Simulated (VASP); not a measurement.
A run of VASP 6.6.1 is set up as follows.

The input INCAR:

```
SYSTEM = Cr
PREC     = Accurate       ! precision mode
ENCUT    = 520            ! plane-wave cutoff, eV
EDIFF    = 1E-7           ! SCF threshold, eV
ISMEAR   = 1              ! smearing method
SIGMA    = 0.1            ! smearing width, eV
LREAL    = .FALSE.        ! projectors in reciprocal space
LASPH    = .TRUE.         ! aspherical terms in the spheres
NELM     = 120            ! most SCF steps
ALGO     = Normal         ! electronic algorithm
ISIF     = 2              ! what is computed and relaxed
LWAVE    = .FALSE.        ! write WAVECAR
LCHARG   = .FALSE.        ! write CHGCAR
LDIPOL   = .TRUE.       
IDIPOL   = 3            
DIPOL    = 0.5 0.5 0.500
GGA      = PS             ! functional
IBRION   = 2              ! ionic algorithm
NSW      = 90             ! ionic steps
EDIFFG   = -0.02          ! ionic threshold
KPAR     = 4
```

Contents of KPOINTS:

```
Automatic mesh
0
G
  9 6 1
  0 0 0
```

POSCAR

```
Cr
1.0
    3.8445820100      0.0000000000      0.0000000000
    0.0000000000      5.4370600000      0.0000000000
    0.0000000000      0.0000000000     30.3380669500
Cr
16
Direct
    1.0000000000      0.7500000000      0.3982043900
    0.5000000000      0.5000000000      0.3982043900
    1.0000000000      0.2500000000      0.3982043900
    0.5000000000      0.0000000000      0.3982043900
    1.0000000000      0.5000000000      0.4660692300
    0.5000000000      0.2500000000      0.4660692300
    1.0000000000      0.0000000000      0.4660692300
    0.5000000000      0.7500000000      0.4660692300
    1.0000000000      0.2500000000      0.5339340800
    0.5000000000      1.0000000000      0.5339340800
    0.0000000000      0.7500000000      0.5339340800
    0.5000000000      0.5000000000      0.5339340800
    1.0000000000      0.0000000000      0.6017956100
    0.5000000000      0.7500000000      0.6017956100
    0.0000000000      0.5000000000      0.6017956100
    0.5000000000      0.2500000000      0.6017956100
```

Potentials or basis: VASP PAW PBE potentials, release 64 (Cr_pv).

Run with:

```console
$ cat potpaw_PBE.64/Cr_pv/POTCAR > POTCAR
$ mpirun -np 4 vasp_std > vasp.out
```

**Question.** Estimate the band gap on the k mesh.

**Answer.** None (metal or under the smearing width).

**Question.** What does it give for the energy gained by relaxing?

**Answer.** 8.0 meV/atom.

Final structure:
```cif
data_structure
_symmetry_space_group_name_H-M 'P 1'
_symmetry_Int_Tables_number 1
_cell_length_a 3.8446
_cell_length_b 5.4371
_cell_length_c 30.3381
_cell_angle_alpha 90.000
_cell_angle_beta 90.000
_cell_angle_gamma 90.000
_cell_volume 634.16
loop_
_atom_site_label
_atom_site_type_symbol
_atom_site_fract_x
_atom_site_fract_y
_atom_site_fract_z
_atom_site_occupancy
Cr1 Cr 0.00000 0.75000 0.40057 1
Cr2 Cr 0.50000 0.50000 0.40057 1
Cr3 Cr 0.00000 0.25000 0.40057 1
Cr4 Cr 0.50000 0.00000 0.40057 1
Cr5 Cr 0.00000 0.50000 0.46622 1
Cr6 Cr 0.50000 0.25000 0.46622 1
Cr7 Cr 0.00000 0.00000 0.46622 1
Cr8 Cr 0.50000 0.75000 0.46622 1
Cr9 Cr 0.00000 0.25000 0.53379 1
Cr10 Cr 0.50000 0.00000 0.53379 1
Cr11 Cr 0.00000 0.75000 0.53379 1
Cr12 Cr 0.50000 0.50000 0.53379 1
Cr13 Cr 0.00000 0.00000 0.59943 1
Cr14 Cr 0.50000 0.75000 0.59943 1
Cr15 Cr 0.00000 0.50000 0.59943 1
Cr16 Cr 0.50000 0.25000 0.59943 1
```

Caveat: the run has no spin polarisation. Spin polarisation is off, so any magnetic state and its effect on volume and gap are missing.

Cost: the PBEsol relaxation behind this (16 atoms in its input) needed 45 min of wall time on 4 MPI ranks of AMD EPYC 7R13 (Zen 3). The host was shared with other jobs, which can slow a run.
